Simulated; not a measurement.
An Al vacancy and a N vacancy, 1.90 Å apart on the ideal sites in wurtzite AlN, 94 atoms, charge 0

All numbers come from an electronic-structure code (PAW, plane waves, no spin–orbit coupling) at the single k point (¼, ¼, ¼) without its symmetry partners. The atoms were relaxed with PBEsol in a fixed cell; other functionals are single points on those atoms unless said otherwise. The valence top and gap of the host come from its small cell on a dense mesh, with the band extrema sought between the mesh points, lined up by the mean potential, PBEsol gap 4.09 eV, HSE06 gap 5.54 eV, r²SCAN gap 4.82 eV.

Cell: a = 9.341 Å, b = 10.787 Å, c = 9.967 Å, α = 90.00°, β = 90.00°, γ = 90.00°.

Nearest atoms after relaxation, from the placed atom (for vacancies from the middle of the vacant sites): N at 2.47 Å, N at 2.47 Å, N at 2.48 Å, Al at 2.61 Å, Al at 2.61 Å, Al at 2.63 Å, Al at 3.24 Å, Al at 3.24 Å.

Chemical potentials μ are those of reference phases of the elements at zero temperature by the same functional (the usual solids, diamond for C, grey Sn, and the molecules H2, N2, O2, F2, Cl2, Br2 and S8).

| functional | E(defect) − E(host) − Σ nμ + q·E_VBM (eV) | monopole (eV) | alignment (eV) | formation energy at E_F = VBM (eV) | moment (μB) | wall time, shared host |
| --- | --- | --- | --- | --- | --- | --- |
| PBEsol | 11.03 | 0.00 | 0.00 | 11.03 | 0 (no spin) | 18 s on NVIDIA H100 (relaxation) |
| HSE06 | 11.52 | 0.00 | 0.00 | 11.52 | 0 (no spin) | 36 s on NVIDIA H100 |
| r²SCAN | 11.71 | 0.00 | 0.00 | 11.71 | 0 (no spin) | 12 s on NVIDIA H100 |

HSE06 one-electron levels near the gap (the ten most localised at most), from the host's valence top:

```csv
level (eV),spin,filling,atoms sharing it,element of the atom with most weight
-0.29,both,2.00,16.9,N
-0.20,both,2.00,20.1,N
-0.13,both,2.00,24.9,N
-0.11,both,2.00,23.8,N
0.42,both,2.00,7.9,N
1.23,both,2.00,5.1,N
1.43,both,2.00,5.2,N
2.63,both,0.00,8.6,Al
5.70,both,0.00,10.1,Al
5.78,both,0.00,10.6,Al
```

r²SCAN one-electron levels near the gap (the ten most localised at most), from the host's valence top:

| level (eV) | spin | filling | atoms sharing it | element of the atom with most weight |
| --- | --- | --- | --- | --- |
| -0.26 | both | 2.00 | 14.3 | N |
| -0.25 | both | 2.00 | 15.2 | N |
| -0.17 | both | 2.00 | 17.7 | N |
| -0.08 | both | 2.00 | 21.9 | N |
| 0.43 | both | 2.00 | 8.0 | N |
| 1.22 | both | 2.00 | 5.0 | N |
| 1.41 | both | 2.00 | 5.2 | N |
| 2.01 | both | 0.00 | 9.2 | Al |
| 5.00 | both | 0.00 | 9.8 | Al |
| 5.08 | both | 0.00 | 10.2 | Al |

The runs had no spin polarisation though PBEsol leaves holes or close levels at the Fermi level; a state of higher spin may be lower.

All elements are taken at their own reference at once; growth conditions shift these energies, within the limits that competing phases set.

One k point and a cell of this size can leave errors of several tenths of an eV in such numbers.
